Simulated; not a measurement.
# Computed properties of Ga3Bi2As (ordering on zincblende)

All numbers come from a PAW code. Non-magnetic throughout. Whether this structure exists isn't addressed.

Ga3Bi2As as one 6-atom ordering (I-4m2) on the zincblende lattice, relaxed with r2SCAN. Space group I-4m2 (No. 119), tetragonal; a = 4.327 Å, c = 18.412 Å in the conventional setting, 28.73 Å³ an atom. As has 4 Ga at 2.54 Å; Ga has 2 As at 2.54 Å and 2 Bi at 2.71 Å; Bi has 4 Ga at 2.71 Å; Ga has 4 Bi at 2.71 Å.

```xyz
6
Lattice="-2.1634 2.1634 9.2059 2.1634 -2.1634 9.2059 2.1634 2.1634 -9.2059" Properties=species:S:1:pos:R:3 pbc="T T T"
As    0.0000    0.0000    0.0000
Ga    0.0000    2.1634    1.3388
Bi    0.0000    0.0000   12.1788
Ga    2.1634    0.0000    4.6030
Bi    0.0000    0.0000    6.2330
Ga    0.0000    2.1634    7.8671
```

Relaxed lattice by functional, symmetry kept:
```csv
functional,k mesh,a (Å),c (Å),volume (Å³/atom)
PBE,8×8×8,4.389,18.724,30.06
r2SCAN,8×8×8,4.327,18.412,28.73
```

On this one geometry the levels give:
```
  level  k mesh             gap (eV)  kind  edges  least direct gap (eV)
    PBE   8×8×8  none (overlap 0.21)     –      –                      –
PBE+SOC   8×8×8  none (overlap 0.47)     –      –                      –
 r2SCAN   8×8×8                    0     –      –                      –
```
All runs use a smearing of 0.02 eV.
Wave cutoffs: 420 eV, 500 eV (r2SCAN).

With r2SCAN the gap closes, the bands meeting at Γ. PBE+SOC gives no gap: the lowest nominally empty band dips 0.47 eV below the top of the last filled one (its bottom at N, the top at Γ–M (0.25 of the way from Γ)), so the cell is a metal or semimetal at this level.

No level opens a gap, but no hybrid is among them, and semilocal functionals can close a real gap.

Only the levels marked +SOC include spin-orbit coupling.

Cost: 5 timed runs behind this (inputs of 6 atoms) took 12 s to 4 min of wall time each (median 36 s), on 2 threads of AMD EPYC 7R13 (Zen 3), plus one NVIDIA H100 GPU for one of the runs. Of these: PBE band structure, 33 s on 2 threads; r2SCAN single point, 36 s on 2 threads; PBE relaxation, 83 s on 2 threads; r2SCAN relaxation, 4 min on 2 threads. The times give a sense of scale, and aren't a controlled comparison. The hosts were shared with other jobs. The program was a development build.
